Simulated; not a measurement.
**TiSnS4: a bulk modulus from differences**

The cell was found from a proposed guess, not taken from experiment.

Theory: DFT PBE, scalar-relativistic, plane waves, PAW. Settings of the last relaxation (6-atom cell): 420 eV, 12×12×4 k points, Gaussian smearing of 0.02 eV, no spin polarisation.

Space group P-3m1 (No. 164). a = 3.574 Å, b = 3.574 Å, c = 13.493 Å, α = 90.00°, β = 90.00°, γ = 120.00°
| atom | site | symmetry | x | y | z |
| --- | --- | --- | --- | --- | --- |
| Ti | 1a | -3m. | 0.0000 | 0.0000 | 0.0000 |
| Sn | 1b | -3m. | 0.0000 | 0.0000 | 0.5000 |
| S | 2d | 3m. | 0.3333 | 0.6667 | 0.1001 |
| S | 2d | 3m. | 0.6667 | 0.3333 | 0.3872 |

The cell was set to several volumes, with shape and atoms relaxed at each where symmetry leaves them free. Pressure is positive in compression, and energies count from the lowest row.

| row | V (Å³/atom) | P (GPa) | ΔE (meV/atom) | gap on mesh (eV) |
| --- | --- | --- | --- | --- |
| 1 | 21.889 | 1.17 | 7.7 | 0.44 |
| 2 | 22.636 | 0.64 | 3.6 | 0.47 |
| 3 | 23.382 | ? | ? | ? |
| 4 | 24.128 | 0.06 | 0.4 | 0.50 |
| 5 | 24.874 | 0.01 | 0.0 | 0.51 |
| 6 | 25.621 | -0.05 | 0.0 | 0.51 |
| 7 | 26.367 | -0.07 | 0.2 | 0.52 |
| 8 | 27.362 | -0.11 | 0.6 | 0.52 |

Question: Find B = −V·ΔP/ΔV from rows 4 and 6 and from rows 1 and 2, and from the two its slope B′ and its value B0 at zero pressure.

Answer: Rows 4 and 6 give −(24.128 + 25.621)/2 × (-0.05 − (0.06))/(25.621 − 24.128) = 1.8 GPa at a mean pressure of 0.00 GPa. Rows 1 and 2 give −(21.889 + 22.636)/2 × (0.64 − (1.17))/(22.636 − 21.889) = 15.8 GPa at a mean pressure of 0.91 GPa. So B′ = (15.8 − 1.8)/(0.91 − (0.00)) = 15.38 and B0 = 1.8 − 15.38 × (0.00) = 1.8 GPa. A third-order Birch–Murnaghan fit to all the energies gives B0 = 2.5 GPa and B′ = 24.5.

Question: Estimate the pressure and energy of row 3.

Answer: From row 5, V0 = 24.874 × (1 + (0.01)/1.8) = 25.012 Å³/atom. Murnaghan's form P = (B0/B′)·[(V0/V)^B′ − 1] gives (1.8/15.38) × [(25.012/23.382)^15.38 − 1] = 0.21 GPa; the computed pressure is 0.25 GPa, so the estimate is off by -0.04 GPa. The work of compression from row 4, with the mean of the two pressures, gives ΔE = 0.4 + (0.21 + 0.06)/2 × (24.128 − 23.382)/160.2 × 1000 = 1.0 meV/atom (1 eV/Å³ = 160.2 GPa); the computed value is 1.4 meV/atom.

Question: Fit the gap against pressure through the other rows and estimate it at the computed pressure of row 3.

Answer: Over the 7 rows the mean pressure is 0.2357 GPa and the mean gap is 0.496 eV. The sums of products of deviations are S_xx = 1.413 and S_xy = -0.08633, so the slope is -0.08633/1.413 = -0.0611 (r = -0.99, rms misfit 0.00 eV). At 0.25 GPa the line gives 0.496 + (-0.0611) × (0.25 − 0.2357) = 0.50 eV. The computed value is 0.49 eV, so the line is off by +0.01 eV, no more than the largest miss among the fitted rows (0.01 eV).

No dispersion correction is applied, so the spacing and binding between layers, chains or molecules are poorly described. Kohn–Sham gaps at this level usually fall short of measured ones. All volumes keep the k mesh of the relaxed cell. A later test with randomly moved atoms ended 1 meV/atom lower, in P-1 at a loose tolerance, which is no clear verdict on its stability.

Wall time of the runs with 6 atoms in the input, where recorded: PBE fixed-volume relaxation (7 runs), 52 to 82 s each; PBE cell relaxation (2 runs), 19 s to 2 min each. They ran on one thread of Intel Xeon Platinum 8488C (Sapphire Rapids). Launch command: `dft run input.yaml --threads 1 --pin off --max-ram 2560MiB --backend cpu --events-out ev --progress --plain --runs-dir out`. The times give a sense of scale, and aren't a controlled comparison. The hosts were shared, so the times are rough. The program was a development build.
